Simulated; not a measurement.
Input

```yaml
crystal:
  lattice:
    - [2.5378056541, 0.0, 0.0]
    - [0.0, 2.5378056541, 0.0]
    - [0.0, 0.0, 2.5378056541]
  atoms:
    - { symbol: Ir, position: [0.0, 0.0, 0.0] }
hamiltonian:
  xc: pbe
  pseudopotentials:
    kind: paw
    paw:
      Ir: "pseudopotentials/Ir.paw"
basis:
  ecutwfc: 420
  fft_grid_basis: typed
kpoints:
  mp_grid: { grid: [20, 20, 20], shift: [0, 0, 0] }
magnetization:
  spin_polarized: false
scf:
  occupations: { method: fermi_dirac, width: 0.1 }
output:
  stress: true
```

Output

```
Engine: dft, x86_64-unknown-linux-gnu
Pseudopotentials: kind: paw
Pseudopotential: Ir, paw, valence charge 17, recommended cutoff 420 eV (normal) 
Functional definition: PBE
  parameter kappa = 0.804
  parameter beta = 0.06672455060314922
  exchange = pbe_x(kappa = kappa, mu = beta*pi^2/3)
  correlation = pbe_c(beta = beta)
Crystal: 1 atoms, lattice volume = 16.345 Å³
Basis set: ecut = 420 eV, 305 PW (Γ)
Bands: 13, of which v1, the nominal top of the filled ones, is band 9 counted from 1 (8 counted from 0)
Symmetry: 48 space group operations
Space group: Pm-3m (ITA 221), of the structure as read, at distance tolerance 2.5e-5 Å
k-points: 286 of 8000
Non-local potential: Ir, projectors of the file, l = 0: 3, l = 1: 2, l = 2: 2, l = 3: 1
PAW form: soft (Blöchl's): semilocal exchange-correlation on the pseudo side does not see the compensation charge
PAW one-centre angular grid: Ir, 590 points (default); XC on 64 Gauss nodes
Initial density: superposition of atomic densities (neutral atoms: chi_scale 0, normalization atom), corrected by the library's trained network
Initial wavefunctions: pseudopotential atomic-orbital guess
Functional: x = pbe(κ = 0.804, μ = 0.2195149727645171), c = pbe(β = 0.06672455060314922)
SCF iter   1: F=—  HF=-11934.311779 eV  |F-HF|=—  |Δ(HF+E_count)|=         —  Δρ=2.57e-3  dr2=4.37e-4  ethr=1.77e-3  ⟨swp⟩=5.0  Hψ=19577  notcnv=0
SCF iter   2: F=—  HF=-11934.312294 eV  |F-HF|=—  |Δ(HF+E_count)|=   5.15e-4  Δρ=1.47e-3  dr2=1.40e-4  ethr=2.57e-6  ⟨swp⟩=2.6  Hψ=7943  notcnv=0
SCF iter   3: F=—  HF=-11934.312614 eV  |F-HF|=—  |Δ(HF+E_count)|=   3.20e-4  Δρ=2.72e-4  dr2=9.59e-6  ethr=8.25e-7  ⟨swp⟩=2.1  Hψ=4694  notcnv=0
SCF iter   4: F=—  HF=-11934.312616 eV  |F-HF|=—  |Δ(HF+E_count)|=   1.75e-6  Δρ=6.55e-5  dr2=2.94e-7  ethr=5.64e-8  ⟨swp⟩=2.3  Hψ=5518  notcnv=0
iter 5 did not close the SCF: its close was put off for the readings that it lacked (scf_convergence_deferred on its scf_iter line)
SCF iter   5: F=-11934.312616 eV  HF=-11934.312616 eV  |F-HF|=2.07e-9  |Δ(HF+E_count)|=   3.35e-8  Δρ=6.88e-6  dr2=4.02e-9  ethr=1.73e-9  ⟨swp⟩=2.2  Hψ=5228  notcnv=0
SCF iter   6: F=-11934.312616 eV  HF=-11934.312616 eV  |F-HF|=3.09e-11  |Δ(HF+E_count)|=   2.85e-9  Δρ=1.68e-6  dr2=1.78e-10  ethr=2.36e-11  ⟨swp⟩=1.8  Hψ=11148  notcnv=0
SCF 1 converged in 6 iterations: F = -11934.312616 eV  dr2 = 1.78e-10
SCF converged after 6 iterations
Free energy (F): -11934.312616 eV
Harris-Foulkes:  -11934.312616 eV  (|F-HF|=3.09e-11)
Internal energy: -11934.266462 eV  (E = F + TS)
E sigma→0 (E₀):  -11934.289539 eV
Entropy (-TS):   -0.046154 eV (-46.154 meV/atom)
Fermi energy:    21.334989 eV
--- Per-component energies (eV) ---
  E_band       = -147.005787
  E_kinetic    = 623.049092
  E_local      = -1315.980794  (includes V_loc(G=0)·N_el)
  E_nonlocal   = 74.611563
  E_hartree    = 501.590509
  E_xc         = -267.204382
  E_vxc        = -299.054783  (∫ρ·V_xc dr)
  E_paw        = -9224.030166  (= ΣΔE_a)
  E_vpaw       = -232.812200  (= ΣTr[D̂ρ^β])
  E_aug_tail   = 0.000063  (compensation charges beyond the density's cutoff)
  E_ewald      = -2326.302345
  E_smearing   = -0.046154  (= −TS)
  E_closure    = 0.000000  (closes the sum)
  Σ components = -11934.312616   (vs F -11934.312616, Δ=0.00e0)
--- Stress (GPa, compression-positive) ---
       10.681146       0.000000       0.000000
        0.000000      10.681146       0.000000
       -0.000000       0.000000      10.681146
  P = ⅓ Tr σ = 10.6811 GPa (106.811 kbar)
```

Cost: the PBE equation of state behind this took 8.5 s on one thread (processor not recorded). The program was a development build.
